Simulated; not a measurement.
These are results of an electronic-structure code, DFT PBE, scalar-relativistic, plane waves, PAW, and for the lanthanide a 4f-in-core norm-conserving potential, not measurements. Settings: cutoff 690 eV, Γ-centred meshes spaced at most about 0.3 Å⁻¹, and about 0.25 Å⁻¹ or finer for metals (2π included), Gaussian smearing. No spin polarisation.

Temperature and zero-point effects are left out.

**Question.** Order these relaxed structures of Tm3ZrO by energy, lowest first, with the energy over the lowest of them.
A.

```
CELL_PARAMETERS angstrom
4.74874 0.00000 0.00000
0.00000 4.74874 0.00000
0.00000 0.00000 4.74874
ATOMIC_POSITIONS crystal
Tm 0.50000 0.50000 0.00000
Tm 0.00000 0.50000 0.50000
Tm 0.50000 0.00000 0.50000
Zr 0.00000 0.00000 0.00000
O 0.50000 0.50000 0.50000
```

B.

```
CELL_PARAMETERS angstrom
6.70571 0.00000 0.00000
-3.35285 5.80731 0.00000
0.00000 0.00000 3.93599
ATOMIC_POSITIONS crystal
Tm 0.50000 0.00000 0.50000
Tm 0.00000 0.50000 0.50000
Tm 0.50000 0.50000 0.50000
Zr 0.00000 0.00000 0.50000
O 0.00000 0.00000 0.00000
```

**Answer.** A (0 meV/atom), B (953 meV/atom). Forms: A antiperovskite type, Pm-3m; B P6/mmm. Counting Tm or Zr atoms around O (for each partner element, those within 1.25 times its shortest distance or 1.15 times the sum of covalent radii, where it is the nearest in units of that sum or under 1.3): A has O 6; B has O 2. Both come from invented guesses.

A magnetic state wasn't ruled out in cells without spin, among them Pm-3m, P6/mmm. Cells relaxed within their symmetry can be saddle points. Some types were kept out of the candidates beforehand, so the set may lack a known form.

The lanthanide is trivalent by construction, without f bands, f moments or other valences.
